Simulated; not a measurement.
Theory: DFT PBE, scalar-relativistic, plane waves, PAW. Plane waves to 420 eV, an 8×8×8 mesh through Γ for the 6-atom cell and 0.10 eV Gaussian smearing; no spin polarisation.

Energies over the elements count from the elements' standard structures at the same level (H₂ as a molecule), with no fitted energy shifts.

Problem. Suggest a trial structure for a cubic metal made of H and Zr, with a formation energy near −0.26 eV/atom and about 17 Å³ per atom, in a cell of 6 atoms. Its symmetry should be Pn-3m (No. 224).

Solution. Zr2H, space group Pn-3m (No. 224). Zr has 2 H at 2.01 Å and 12 Zr at 3.29 Å; H is surrounded by 4 Zr at 2.01 Å.

```
Zr H
1.0
     4.64869    0.00000    0.00000
     0.00000    4.64869    0.00000
     0.00000    0.00000    4.64869
Zr H
4 2
Direct
  0.75000 0.25000 0.25000
  0.75000 0.75000 0.75000
  0.25000 0.75000 0.25000
  0.25000 0.25000 0.75000
  0.50000 0.50000 0.50000
  0.00000 0.00000 0.00000
```

- Volume per atom: 16.74 Å³
- Density: 6.06 g/cm³
- Formation energy: −0.26 eV/atom
- Gap on the 8×8×8 mesh of the 6-atom cell: 0 eV (a metal)

It was reached by relaxing an invented guess, and it needn't be the stable form of this composition. The answer needn't be unique; the calculation gave this one.

With hydrogen, zero-point motion can shift formation energies by some tens of meV/atom. A later test with randomly moved atoms came back to the same energy, though modes that don't fit the test's cell weren't probed.

Cost: 4 of the runs behind this (inputs of 6 atoms; 1 unconverged or failed) lasted 3.6 to 25 s of wall time each, on one thread of Intel Xeon 6975P-C (Granite Rapids). For example: PBE single point, 3.6 s; PBE cell relaxation (2 runs), 13 to 15 s each. Each time covers all that its run computed. The hosts were shared with other jobs. The program was a development build.
